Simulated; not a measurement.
Guessed and relaxed cells of Si2Ge

This trial cell of Si2Ge was written down by chemical analogy (I4_1/amd, No. 141). Its size is a guess.

start.cif

```cif
data_structure
_symmetry_space_group_name_H-M 'I4_1/amd:1'
_symmetry_Int_Tables_number 141
_cell_length_a 3.8900
_cell_length_b 3.8900
_cell_length_c 16.5000
_cell_angle_alpha 90.000
_cell_angle_beta 90.000
_cell_angle_gamma 90.000
_cell_volume 249.68
loop_
_atom_site_label
_atom_site_type_symbol
_atom_site_symmetry_multiplicity
_atom_site_Wyckoff_symbol
_atom_site_fract_x
_atom_site_fract_y
_atom_site_fract_z
_atom_site_occupancy
Si1 Si 8 e 0.50000 0.00000 0.08333 1
Ge1 Ge 4 a 0.00000 0.00000 0.00000 1
```

The calculation used an electronic-structure code, DFT PBE, scalar-relativistic, plane waves, PAW. Cutoff 420 eV, Gaussian smearing, Γ-centred meshes. Cell and atoms relax first on a coarse mesh, the cell is then made exact in the group found at 0.06 to 0.08 Å, and last on a converged mesh; the steps can't lower the symmetry of their start. No spin polarisation.

end.cif

```cif
data_structure
_symmetry_space_group_name_H-M 'I4_1/amd:1'
_symmetry_Int_Tables_number 141
_cell_length_a 3.9272
_cell_length_b 3.9272
_cell_length_c 16.6619
_cell_angle_alpha 90.000
_cell_angle_beta 90.000
_cell_angle_gamma 90.000
_cell_volume 256.97
loop_
_atom_site_label
_atom_site_type_symbol
_atom_site_symmetry_multiplicity
_atom_site_Wyckoff_symbol
_atom_site_fract_x
_atom_site_fract_y
_atom_site_fract_z
_atom_site_occupancy
Si1 Si 8 e 0.50000 0.00000 0.08482 1
Ge1 Ge 4 a 0.00000 0.00000 0.00000 1
```

The symmetry stays I4_1/amd (No. 141). The volume per atom grows by 2.9 %, from 20.8 to 21.4 Å³. The shortest distance goes from 2.38 Å (Si–Ge and Si–Si) to 2.38 Å (Si–Si).

* Volume per atom: 21.41 Å³
* Density: 3.33 g/cm³
* Energy over the elements: +0.016 eV/atom
* Gap on the 12×12×12 mesh of the 6-atom cell: 0.49 eV

The zero of energy is the elements' standard structures at the same level; no fitted shifts are applied. The formation energy is too near zero to say whether this cell lies below the elements.

The last run used Gaussian smearing of 0.02 eV. Kohn–Sham gaps at this level usually fall short of measured ones. Symmetry constrained the relaxation, so the result can be a saddle point.

Timing: of two of the runs behind this (PBE cell relaxation; inputs of 6 atoms), the shorter took 10 s of wall time and the longer 65 s, on one thread of Intel Xeon 6975P-C (Granite Rapids). Launch command: `dft run input.yaml --threads 1 --pin off --max-ram 2560MiB --backend cpu --events-out ev --progress --plain --runs-dir out`. The hosts were shared with other jobs. The program was a development build.
